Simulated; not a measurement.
# CuF2: one geometry, two states

Aim: solve CuF2 (a distorted cell) from each of its saved states, at one geometry and mesh, and see which is lowest and how they differ.

All numbers below are computed with an electronic-structure code (DFT, r2SCAN, plane waves, PAW).

## (1) The system as given

Cell: a = 3.446 Å, b = 4.680 Å, c = 4.766 Å, α = 88.90°, β = 83.72°, γ = 90.51°. Nearest neighbours (Å): Cu1: 4 F at 1.90 to 2.10; Cu2: 4 F at 1.91 to 2.13; F3: 2 Cu at 1.98 to 2.13; F4: 2 Cu at 1.90 to 1.96; F5: 2 Cu at 1.91 to 1.94; F6: 2 Cu at 1.96 to 2.10.

As a file:

```
CELL_PARAMETERS angstrom
3.44637 -0.01510 -0.01418
-0.02084 4.67982 0.04772
0.54123 0.04549 4.73509
ATOMIC_POSITIONS crystal
Cu 0.98837 0.00203 0.00288
Cu 0.47450 0.52673 0.50982
F 0.94591 0.31328 0.27848
F 0.55375 0.80007 0.19153
F 0.04673 0.72018 0.70907
F 0.47678 0.21223 0.78721
```

The states: A, Cu1 up, Cu2 up (collinear spin); B, Cu1 up, Cu2 down (collinear spin). Each run reads its own saved solution as saved_state.

## (2) State A: the run

Input file input.yaml:

```yaml
crystal:
  lattice:
    - [3.44637, -0.015095, -0.014185]
    - [-0.020843, 4.679821, 0.047717]
    - [0.541228, 0.045488, 4.735093]
  atoms:
    - { symbol: Cu, position: [0.988369, 0.002034, 0.002876], spin: 1.0 }
    - { symbol: Cu, position: [0.474504, 0.52673, 0.509823], spin: 1.0 }
    - { symbol: F, position: [0.945907, 0.313284, 0.278482] }
    - { symbol: F, position: [0.553752, 0.800071, 0.191531] }
    - { symbol: F, position: [0.046731, 0.720183, 0.709073] }
    - { symbol: F, position: [0.476783, 0.212228, 0.787206] }
kpoints:
  mp_grid: { grid: [5, 4, 4], shift: [0.5, 0.5, 0.5] }
magnetization:
  spin_polarized: true
scf:
  occupations: { method: methfessel_paxton, width: 0.0133 }
  lower_state_search: "off"
  max_iter: 200
hamiltonian:
  pseudopotentials: { kind: paw }
  xc: r2scan
basis:
  ecutwfc: 500
  fft_grid_basis: typed
output:
  forces: true
  stress: true
  eigenvalues: true
  bader: true
  populations: true
  elf: true
  write_potential: true
  volumetric_format: npy
  dos:
    e_range: [-12, 8]
    de: 0.05
    projected: { site_lists: { Cu: [Cu], F: [F] } }
checkpoint:
  read: saved_state
```

## (4) Run from state B

Changes to input.yaml since step 2:

```diff
@@ -7,3 +7,3 @@
     - { symbol: Cu, position: [0.988369, 0.002034, 0.002876], spin: 1.0 }
-    - { symbol: Cu, position: [0.474504, 0.52673, 0.509823], spin: 1.0 }
+    - { symbol: Cu, position: [0.474504, 0.52673, 0.509823], spin: -1.0 }
     - { symbol: F, position: [0.945907, 0.313284, 0.278482] }
```

(Steps that only read results are left out.)

What does the calculation give? Wanted: for each run, free energy; largest site moment; size of the net moment; gap; pressure; largest force.

As calculated:

| state | free energy (meV/atom) | largest site moment (μB) | size of the net moment (μB/cell) | gap (eV) | pressure (GPa) | largest force (eV/Å) | SCF cycles |
| --- | --- | --- | --- | --- | --- | --- | --- |
| A | 6.3 | 0.79 | 2.00 | 0.80 | -9.2 | 1.30 | 10 |
| B | 0.0 | 0.74 | 0.00 | 1.03 | -9.4 | 1.30 | 10 |

**Reading.** State B wins by 6.3 meV per atom over A. Every run converged, so convergence alone does not show that a state is the lowest.

The gaps are Kohn-Sham values of a semilocal functional, not quasiparticle or optical gaps. Such gaps usually fall short of the measured ones.

Run times: of two timed runs behind this (inputs of 6 atoms), the shorter took 76 s of wall time and the longer 78 s, on one thread (processor not recorded). The program was a development build.
